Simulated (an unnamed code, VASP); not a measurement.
## One calculation of GaP, two programs

Contents of INCAR:

```
SYSTEM = GaP
ALGO = Fast ; DIPOL = 0.5 0.5 0.380
EDIFF = 1E-6 ; ENCUT = 520
GGA = PE ; IDIPOL = 3
ISIF = 2 ; ISMEAR = 0
IVDW = 12 ; LASPH = .TRUE.
LCHARG = .FALSE. ; LDIPOL = .TRUE.
LREAL = .FALSE. ; LWAVE = .FALSE.
NBANDS = 26 ; NELM = 60
PREC = Accurate ; SIGMA = 0.05
```

File KPOINTS:

```
k-points
0
G
  9 9 1
  0 0 0
```

File POSCAR:

```
GaP
1.0
    3.8810979809      0.0000000000      0.0000000000
   -1.9405489905      3.3611294461      0.0000000000
    0.0000000000      0.0000000000     18.2908084212
Ga P
2 2
Direct
    0.3333333333      0.6666666667      0.2676428563
    1.3333333333      0.6666666667      0.5139635277
    0.6666666667      0.3333333333      0.2460252109
    1.0000000000      1.0000000000      0.4923458823
```

Input for the unnamed code:

```yaml
crystal:
  lattice:
    - [3.8810979809, 0.0, 0.0]
    - [-1.9405489905, 3.3611294461, 0.0]
    - [0.0, 0.0, 18.2908084212]
  atoms:
    - { symbol: Ga, position: [0.3333333333, 0.6666666667, 0.2676428563] }
    - { symbol: P, position: [0.6666666667, 0.3333333333, 0.2460252109] }
    - { symbol: Ga, position: [1.3333333333, 0.6666666667, 0.5139635277] }
    - { symbol: P, position: [1.0, 1.0, 0.4923458823] }
basis:
  ecutwfc: 420
kpoints:
  mp_grid: { grid: [9, 9, 1] }
hamiltonian:
  xc: pbe
  dispersion: d3bj
scf:
  occupations: { method: gaussian, width: 0.05 }
output:
  forces: true
  eigenvalues: true
efield:
  axis: 3
  dipole_correction: true
  ramp_width: 0.04
```

Alike in both runs: task single point; functional PBE; dispersion D3(BJ); k mesh 9 × 9 × 1; occupations gaussian, width 0.05 eV; no spin polarisation.

|  | VASP | unnamed code |
| --- | --- | --- |
| version | VASP 6.6.1 | unnamed code |
| potentials or method | VASP PAW PBE potentials, release 64 (Ga_d, P) | scalar-relativistic, plane waves, PAW |
| plane-wave cutoff (eV) | 520 | 420 |
| valence electrons in the cell | 36 | 36 |

|  | VASP | unnamed code | unnamed code less VASP |
| --- | --- | --- | --- |
| gap on the k mesh at the Fermi level (eV) | 1.02 | 1.00 | -0.016 |
| least direct gap on the mesh (eV) | 1.29 | 1.28 | -0.008 |
| rms of the force components (eV/Å) | 0.034 | 0.033 | -0.0008 |

With one functional, cell and mesh, what is left measures potentials, basis and numerics.

Run times:

- unnamed code: 12 s of wall time on 1 thread of an Arm Neoverse N1, started by `dft run input.yaml --threads 1 --pin off --max-ram 3072MiB --backend cpu --events-out ev --progress --plain --runs-dir out`.

Each time is that of a single run on a host shared with other jobs, which can slow it. A time includes anything else that the run computed. The unnamed code was a development build. These times show the scale of the cost.
